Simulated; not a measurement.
input.yaml

```yaml
crystal:
  lattice:
    - [2.7422303231, 0.0, 0.0]
    - [0.0, 2.7422303231, 0.0]
    - [0.0, 0.0, 2.7422303231]
  atoms:
    - { symbol: Nd, position: [0.0, 0.0, 0.0], spin: 3.038 }
hamiltonian:
  xc: lda
  pseudopotentials:
    kind: paw
    paw:
      Nd: "pseudopotentials/Nd.paw"
basis:
  ecutwfc: 420
  fft_grid_basis: typed
kpoints:
  mp_grid: { grid: [15, 15, 15], shift: [0, 0, 0] }
magnetization:
  spin_polarized: true
scf:
  occupations: { method: fermi_dirac, width: 0.05 }
```

Output

```
Warning: the record states the generating functional pbe (its physics header spells it `PBE`), which answers neither for hamiltonian.xc's functional nor for the lda family's — results may be inconsistent (PPs are generated against a specific XC)
Warning: where this run starts from atoms, the 4f shell of Nd (site 0, from 0) starts with a moment of 3.13 μB, by Hund's first rule and in the place of the 3.04 μB that the deck gives it, the electrons of either spin spread evenly over its orbitals. The first iterations hold it so, then one of them chooses the order of the orbitals in the run's own bands; that SCF has its whole band count from the start. To start from spheres of the given moment, with no order chosen, type scf.initial_density.shell_occupations: []
band count auto-derived: 16 (N_el = 14.0; filled up to band 7; 13 by the electrons, moments and atoms)
Engine: dft, x86_64-unknown-linux-gnu
Pseudopotentials: kind: paw
Pseudopotential: Nd, paw, valence charge 14, recommended cutoff 420 eV (normal) 
Functional definition: SPW92
  exchange = slater_x
  correlation = pw_c
Crystal: 1 atoms, lattice volume = 20.621 Å³
Basis set: ecut = 420 eV, 389 PW (Γ)
Bands: 16, of which v1, the nominal top of the filled ones, is band 7 counted from 1 (6 counted from 0)
Symmetry: 48 space group operations
Space group: Pm-3m (ITA 221), of the structure as read, at distance tolerance 2.7e-5 Å
Magnetic group: BNS 221.92 (UNI 1594), of the structure as read, at distance tolerance 2.7e-5 Å
k-points: 120 of 3375
Non-local potential: Nd, projectors of the file, l = 0: 3, l = 1: 2, l = 2: 2, l = 3: 3
PAW form: soft (Blöchl's): semilocal exchange-correlation on the pseudo side does not see the compensation charge
PAW frozen core: Nd, regenerated for the run's functional, and the local potential with it (the file was generated under x = pbe(κ = 0.804, μ = 0.2195149727645171), c = pbe(β = 0.06672455060314922))
PAW one-centre angular grid: Nd, 590 points (default); XC on 64 Gauss nodes
Initial density: superposition of atomic densities (chi_scale 0.1, normalization cell)
Initial wavefunctions: pseudopotential atomic-orbital guess
Functional: x = slater, c = lda
SCF iter   1: F=—  HF=-7143.538908 eV  |F-HF|=—  |Δ(HF+E_count)|=         —  Δρ=8.42e-2 (↑8.42e-2 ↓5.10e-2)  dr2=1.24e0  dr2_m=5.69e-1  M=2.680 μB ∫|m|=2.692 μB  β_m=0.30  ethr=3.10e-3  ⟨swp⟩=5.8  Hψ=18519  notcnv=0
SCF iter   2: F=—  HF=-7143.636398 eV  |F-HF|=—  |Δ(HF+E_count)|=   9.75e-2  Δρ=4.84e-2 (↑4.84e-2 ↓3.74e-2)  dr2=3.64e-1  dr2_m=2.51e-1  M=2.772 μB ∫|m|=2.785 μB  β_m=0.47  ethr=3.10e-3  ⟨swp⟩=3.4  Hψ=9449  notcnv=0  defer=223
SCF iter   3: F=—  HF=-7144.230589 eV  |F-HF|=—  |Δ(HF+E_count)|=   5.94e-1  Δρ=1.45e-2 (↑1.45e-2 ↓1.20e-2)  dr2=3.08e-3  dr2_m=3.16e-2  M=2.891 μB ∫|m|=2.904 μB  β_m=0.69  ethr=2.60e-3  ⟨swp⟩=2.9  Hψ=7282  notcnv=0  defer=223
SCF iter   4: F=—  HF=-7144.104896 eV  |F-HF|=—  |Δ(HF+E_count)|=         —  Δρ=1.48e-2 (↑1.48e-2 ↓4.14e-3)  dr2=2.11e-2  dr2_m=1.54e-2  M=3.015 μB ∫|m|=3.028 μB  β_m=0.69  ethr=2.20e-5  ⟨swp⟩=3.0  Hψ=9597  notcnv=0  defer=231
Mixer restart at iter 4: flushing history
iteration 4: the lowest order of the open f orbitals that was found in this iteration's bands is taken; no other order was found there
SCF iter   5: F=—  HF=-7143.828300 eV  |F-HF|=—  |Δ(HF+E_count)|=         —  Δρ=9.86e-2 (↑9.86e-2 ↓1.78e-2)  dr2=1.43e0  dr2_m=5.26e-1  M=3.656 μB ∫|m|=3.661 μB  β_m=0.69  ethr=2.20e-5  ⟨swp⟩=3.2  Hψ=9545  notcnv=0  defer=232
Mixer restart at iter 5: flushing history
SCF iter   6: F=—  HF=-7144.583146 eV  |F-HF|=—  |Δ(HF+E_count)|=         —  Δρ=2.01e-1 (↑2.01e-1 ↓8.11e-2)  dr2=3.42e0  dr2_m=3.63e0  M=1.808 μB ∫|m|=1.823 μB  β_m=0.69  ethr=2.20e-5  ⟨swp⟩=5.1  Hψ=16080  notcnv=0  defer=200
Mixer restart at iter 6: flushing history
SCF iter   7: F=—  HF=-7145.390619 eV  |F-HF|=—  |Δ(HF+E_count)|=   8.07e-1  Δρ=1.97e-1 (↑1.97e-1 ↓6.73e-2)  dr2=4.20e0  dr2_m=3.11e0  M=3.754 μB ∫|m|=3.756 μB  β_m=0.52  ethr=2.20e-5  ⟨swp⟩=5.3  Hψ=17236  notcnv=0  defer=205
SCF iter   8: F=—  HF=-7143.701350 eV  |F-HF|=—  |Δ(HF+E_count)|=    1.69e0  Δρ=3.94e-2 (↑3.94e-2 ↓3.33e-2)  dr2=1.15e-2  dr2_m=2.48e-1  M=3.302 μB ∫|m|=3.312 μB  β_m=0.35  ethr=2.20e-5  ⟨swp⟩=4.2  Hψ=15249  notcnv=0  defer=215
SCF iter   9: F=—  HF=-7143.691907 eV  |F-HF|=—  |Δ(HF+E_count)|=   9.44e-3  Δρ=3.30e-2 (↑3.30e-2 ↓2.83e-2)  dr2=7.34e-3  dr2_m=1.77e-1  M=3.308 μB ∫|m|=3.317 μB  β_m=0.44  ethr=2.20e-5  ⟨swp⟩=2.1  Hψ=6256  notcnv=0  defer=215
SCF iter  10: F=—  HF=-7143.675036 eV  |F-HF|=—  |Δ(HF+E_count)|=   1.69e-2  Δρ=5.61e-3 (↑4.17e-3 ↓5.61e-3)  dr2=3.40e-4  dr2_m=4.37e-3  M=3.331 μB ∫|m|=3.340 μB  β_m=0.72  ethr=2.20e-5  ⟨swp⟩=2.4  Hψ=7676  notcnv=0  defer=219
SCF iter  11: F=—  HF=-7143.684003 eV  |F-HF|=—  |Δ(HF+E_count)|=   8.97e-3  Δρ=4.37e-3 (↑4.37e-3 ↓8.08e-4)  dr2=2.19e-3  dr2_m=1.16e-3  M=3.324 μB ∫|m|=3.332 μB  β_m=0.86  ethr=2.43e-6  ⟨swp⟩=2.9  Hψ=5692  notcnv=0  defer=219
SCF iter  12: F=—  HF=-7143.693898 eV  |F-HF|=—  |Δ(HF+E_count)|=   9.89e-3  Δρ=5.47e-3 (↑5.47e-3 ↓2.38e-3)  dr2=1.83e-3  dr2_m=2.84e-3  M=3.304 μB ∫|m|=3.311 μB  β_m=0.93  ethr=2.43e-6  ⟨swp⟩=2.3  Hψ=7654  notcnv=0  defer=219
SCF iter  13: F=—  HF=-7143.696797 eV  |F-HF|=—  |Δ(HF+E_count)|=   2.90e-3  Δρ=1.57e-3 (↑1.57e-3 ↓9.82e-4)  dr2=8.16e-5  dr2_m=3.04e-4  M=3.283 μB ∫|m|=3.291 μB  β_m=0.90  ethr=2.43e-6  ⟨swp⟩=2.9  Hψ=8031  notcnv=0  defer=219
SCF iter  14: F=—  HF=-7143.696835 eV  |F-HF|=—  |Δ(HF+E_count)|=   3.84e-5  Δρ=1.45e-4 (↑1.45e-4 ↓6.73e-5)  dr2=1.76e-6  dr2_m=1.87e-6  M=3.277 μB ∫|m|=3.285 μB  β_m=0.95  ethr=5.83e-7  ⟨swp⟩=2.0  Hψ=7166  notcnv=0  defer=219
SCF iter  15: F=—  HF=-7143.696839 eV  |F-HF|=—  |Δ(HF+E_count)|=   4.19e-6  Δρ=1.95e-5 (↑1.95e-5 ↓1.05e-5)  dr2=8.31e-8  dr2_m=1.06e-8  M=3.275 μB ∫|m|=3.284 μB  β_m=0.95  ethr=1.26e-8  ⟨swp⟩=2.2  Hψ=6070  notcnv=0  defer=219
SCF iter  16: F=—  HF=-7143.696840 eV  |F-HF|=—  |Δ(HF+E_count)|=   1.59e-7  Δρ=4.70e-6 (↑4.70e-6 ↓1.30e-6)  dr2=2.78e-9  dr2_m=1.51e-9  M=3.275 μB ∫|m|=3.284 μB  β_m=0.98  ethr=5.94e-10  ⟨swp⟩=2.0  Hψ=5920  notcnv=0  defer=219
SCF iter  17: F=-7143.696840 eV  HF=-7143.696840 eV  |F-HF|=3.48e-10  |Δ(HF+E_count)|=   2.67e-9  Δρ=1.32e-6 (↑1.32e-6 ↓1.79e-7)  dr2=3.83e-10  dr2_m=6.50e-11  M=3.275 μB ∫|m|=3.284 μB  ethr=1.99e-11  ⟨swp⟩=4.3  Hψ=14780  notcnv=0
SCF 1 converged in 17 iterations: F = -7143.696840 eV  dr2 = 3.83e-10
the search or the solves at the SCF's close seem to have found levels that the self-consistency loop had missed (the run counts 1). By its estimate they hold under 1e-12 electrons; where the run keeps them, the occupations were computed again with them
SCF converged after 17 iterations
Magnetization: 3.2752 μB (8.6376 up, 5.3624 down)
Absolute magnetization: 3.2836 μB (∫|ρ↑−ρ↓|, with the PAW one-centre terms)
Spin contamination: 0.0382 ħ² per cell (⟨S²⟩ above its minimum at these occupations)
Per-site moments (μB) at R_I (Å): [(3.055935937197339, 1.13117000827875)]
Free energy (F): -7143.696840 eV
Harris-Foulkes:  -7143.696840 eV  (|F-HF|=3.48e-10)
Internal energy: -7143.640598 eV  (E = F + TS)
E sigma→0 (E₀):  -7143.668719 eV
Entropy (-TS):   -0.056242 eV (-56.242 meV/atom)
Fermi energy:    20.402131 eV
--- Per-component energies (eV) ---
  E_band       = 97.668148
  E_kinetic    = 373.901877
  E_local      = -480.347468  (includes V_loc(G=0)·N_el)
  E_nonlocal   = 52.659282
  E_hartree    = 215.797920
  E_xc         = -227.295904
  E_vxc        = -248.227801  (∫ρ·V_xc dr)
  E_paw        = -5618.980430  (= ΣΔE_a)
  E_vpaw       = -31.914129  (= ΣTr[D̂ρ^β])
  E_aug_tail   = -0.000000  (compensation charges beyond the density's cutoff)
  E_ewald      = -1460.087285
  E_core_change = 0.711410  (= ΣΔE_core)
  E_smearing   = -0.056242  (= −TS)
  E_closure    = 0.000000  (closes the sum)
  Σ components = -7143.696840   (vs F -7143.696840, Δ=0.00e0)
--- Band table (eV; the first three rows and the last of 240) ---
  k-point 0 ↑: bands = ["-18.0640", "3.7263", "3.7263", "3.7263", "17.6142", "18.1151", "18.1151", "20.1152", "20.1152", "20.1152", "20.6288", "20.6288", "20.6288", "20.8152", "31.3193", "31.3193"]
  k-point 1 ↑: bands = ["-18.0309", "3.4253", "3.7515", "3.7515", "17.7702", "18.1529", "18.4272", "20.1079", "20.1267", "20.1267", "20.6354", "20.6354", "20.6689", "20.8071", "30.7936", "30.7936"]
  k-point 2 ↑: bands = ["-17.9357", "2.6454", "3.8237", "3.8237", "17.9897", "18.2632", "19.3596", "20.0856", "20.1600", "20.1600", "20.6565", "20.6565", "20.7845", "20.8936", "29.6033", "29.6033"]
  k-point 119 ↓: bands = ["-14.1407", "1.4899", "1.4923", "1.4923", "18.3038", "18.4171", "18.4171", "20.8467", "22.3433", "22.3433", "22.3655", "22.8607", "22.8854", "22.8854", "28.4539", "37.1329"]
```

Command:

```sh
dft run input.yaml --threads 4 --pin off --max-ram 8192MiB --backend cpu --events-out ev --progress --plain --runs-dir out
```

On 4 threads of Intel(R) Xeon(R) Processor @ 2.50GHz (Skylake/Cascade Lake) (shared host) this took about 39 s of wall time and 69 s of CPU time, with 0.38 GiB at the peak.

Open f shells have many self-consistent states, so the state found may not be the lowest.
